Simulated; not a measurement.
## Trial structures of Zn4Te3O: starts and ends

Theory: DFT PBE, scalar-relativistic, plane waves, PAW. All cells share a 420 eV cutoff and Γ-centred k meshes spaced about 0.3 Å⁻¹ or finer (0.25 for metals, 2π included). No spin polarisation in the final relaxations.

Each guess was relaxed in cell and atoms at zero pressure, within the symmetry of its start. All energies are static (0 K, no zero-point motion). Coordination counts O or Te atoms around Zn (for each partner element, those within 1.25 times its shortest distance or 1.15 times the sum of covalent radii, where it is the nearest in units of that sum or under 1.3; a plus sign parts groups by distance over the sum of covalent radii; a slash parts the counts of unlike sites).

```
guess                            made from  start group  V start (Å³/atom)  end group  V end (Å³/atom)  coordination at the end  gap on mesh (eV)  E over the lowest end (meV/atom)
    1  a cell proposed by chemical analogy        P-4m2               23.0      P-4m2             24.0                 Zn 2+2/4              0.51                                66
    2                        TaCu3Te4 type        P-43m               23.5      P-43m             36.3                     Zn 4              1.21                               122
    3                        Cd4TeSe3 type         Pmm2               25.0       Pmm2             24.3                 Zn 2+2/4                 0                                39
    4  a cell proposed by chemical analogy        I-42m               23.8      I-42m             24.0                     Zn 4              0.31                                 0
    5  a cell proposed by chemical analogy        P-43m               23.8          ?                ?                        ?                 ?                                 ?
```

Guess 5 as it starts:

```
Zn Te O
1.0
     5.75000    0.00000    0.00000
     0.00000    5.75000    0.00000
     0.00000    0.00000    5.75000
Zn Te O
4 3 1
Direct
  0.20800 0.79200 0.79200
  0.79200 0.79200 0.20800
  0.79200 0.20800 0.79200
  0.20800 0.20800 0.20800
  0.50000 0.00000 0.50000
  0.00000 0.50000 0.50000
  0.50000 0.50000 0.00000
  0.00000 0.00000 0.00000
```

Question: Predict the end of this guess and its energy over the lowest end.

Answer: It ends in space group P-43m (No. 215), with a = 5.790 Å, 24.3 Å³/atom and no gap; its coordination is Zn 4. It lies 75 meV/atom over the lowest end, above guess 1 and below guess 2. Counting O or Te atoms around Zn, this end and the lowest (guess 4) both have Zn 4.

```
Zn Te O
1.0
     5.79025    0.00000    0.00000
     0.00000    5.79025    0.00000
     0.00000    0.00000    5.79025
Zn Te O
4 3 1
Direct
  0.21012 0.78988 0.78988
  0.78988 0.78988 0.21012
  0.78988 0.21012 0.78988
  0.21012 0.21012 0.21012
  0.50000 0.00000 0.50000
  0.00000 0.50000 0.50000
  0.50000 0.50000 0.00000
  0.00000 0.00000 0.00000
```

Formation energies are uncorrected and refer to the elements' standard structures at the same level (O₂ as a molecule).

Question: Is the lowest end bound against the elements?

Answer: Yes: its formation energy is −0.589 eV/atom. Whether it is stable depends on the other phases of the system, which aren't compared here.

These runs have no spin–orbit coupling, which can matter for Te. Kohn–Sham gaps at this level usually fall short of measured ones. The missing spin–orbit coupling can work the other way here. The zero gap of Pmm2, P-43m at 24.3 Å³/atom may come from the functional, which often closes small gaps. The reference form of Te is held partly by dispersion forces, which this level lacks. Cells relaxed within their symmetry can be saddle points; a later kick test found a lower structure for Zn4Te3O Pmm2 and Zn4Te3O P-4m2. A lower structure may well exist outside this small set. Some candidate types were left out of the draw beforehand, so a known form may be missing.

Time and hardware: 10 of the runs behind this (PBE cell relaxation; inputs of 8 atoms) needed 5.4 s to 4.6 min of wall time each (median 41 s), on one thread of Intel Xeon 6975P-C (Granite Rapids). Launch command: `dft run input.yaml --threads 1 --pin off --max-ram 2560MiB --backend cpu --events-out ev --progress --plain --runs-dir out`. The hosts were shared, and the program was a development build.
